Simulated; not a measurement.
Method: DFT PBE, scalar-relativistic, plane waves, PAW. All cells share a 420 eV cutoff and Γ-centred k meshes spaced about 0.3 Å⁻¹ or finer (0.25 for metals, 2π included). No spin polarisation.

These are static total energies at zero pressure.

Compare these two cells of NaOs, each relaxed at this level.

A.

Space group P4/nmm:1 (No. 129). a = 2.895 Å, b = 2.895 Å, c = 9.860 Å, α = 90.00°, β = 90.00°, γ = 90.00°
```tsv
atom	site	symmetry	x	y	z
Na	2c	4mm	0.0000	0.5000	0.8230
Os	2c	4mm	0.0000	0.5000	0.4241
```

B.

Space group Pmmn:1 (No. 59). a = 2.729 Å, b = 3.876 Å, c = 8.420 Å, α = 90.00°, β = 90.00°, γ = 90.00°
```csv
atom,site,symmetry,x,y,z
Na,2b,mm2,0.5000,0.0000,0.1882
Os,2b,mm2,0.5000,0.0000,0.5543
```

Question: Which is lower in energy, and by how much?

Answer: B is lower, by 73 meV/atom. A has space group P4/nmm (No. 129), 20.7 Å³/atom and no gap on its mesh; B has space group Pmmn (No. 59), 22.3 Å³/atom and no gap. Counting all near atoms (those within 1.25 times the shortest distance at each site; a plus sign parts nearer from farther groups), A has Na 8, Os 4+4 and B has Na 2+5, Os 6+1. The lower one is the more open, so pressure narrows the difference. Even the lower one lies +0.50 eV/atom against the reference forms of the elements (uncorrected), so neither is stable at this level. Both come from trial cells of a structure search, whose lowest cell (P2_1/m, 25.0 Å³/atom) lies 33 meV/atom below the lower of the two.

Spin–orbit coupling, which can matter for Os, is left out. A magnetic state wasn't ruled out in cells without spin, among them P4/nmm. Trial moments fell under 0.15 μB along the way in P4/nmm and Pmmn; another start might hold them. B has imaginary phonons (to 36i cm⁻¹), so it is a saddle point at this level. A kick in its own cell came back all the same. With atoms moved at random, A came back. Some candidate types were left out of the draw beforehand, so a known form may be missing.

Wall times, where recorded: PBE single point (2 runs, 4 atoms), 5.5 to 7.1 s each on one thread; PBE cell relaxation (3 runs, 4 to 8 atoms), 26 to 51 s each on 1 to 4 threads; PBE phonon run, 5.1 min on 3 threads. They ran on Intel Xeon 6975P-C (Granite Rapids). Launch command of the longest: `dft run input.yaml --threads 3 --pin off --max-ram 7680MiB --backend cpu --events-out ev --progress --plain --runs-dir out`. Each time covers all that its run computed. The hosts were shared, and the program was a development build.
